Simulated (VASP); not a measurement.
Here is a VASP 6.6.1 calculation.

INCAR

```
SYSTEM = BeSe
PREC = Accurate ; ENCUT = 520
EDIFF = 1E-6 ; ISMEAR = -1
SIGMA = 0.05 ; LREAL = .FALSE.
LASPH = .TRUE. ; NELM = 100
ALGO = Fast ; ISIF = 2
LWAVE = .FALSE. ; LCHARG = .TRUE.
GGA = PE ; LELF = .TRUE.
LVHAR = .TRUE. ; NBANDS = 11
```

Contents of KPOINTS:

```
regular mesh
0
G
  14 14 14
  0 0 0
```

Contents of POSCAR:

```
BeSe
1.0
    0.0000000000      2.4597699034      2.4597699034
    2.4597699034      0.0000000000      2.4597699034
    2.4597699034      2.4597699034      0.0000000000
Be Se
1 1
Direct
    0.0000000000      0.0000000000      0.0000000000
    0.5000000000      0.5000000000      0.5000000000
```

Potentials or basis: VASP PAW PBE potentials, release 64 (Be, Se).

Run with:

```bash
$ cat potpaw_PBE.64/Be/POTCAR potpaw_PBE.64/Se/POTCAR > POTCAR
$ mpirun -np 1 vasp_std > vasp.out
```

(1) Predict the pressure.

(2) Estimate the band gap on the k mesh.

Results:

(1) 0.1 GPa.

(2) none (metal or under the smearing width).

Cost: the PBE single point behind this (2 atoms in its input) needed 51 s of wall time on one MPI rank of AMD EPYC 7R13 (Zen 3). The host was shared, so the time is rough.
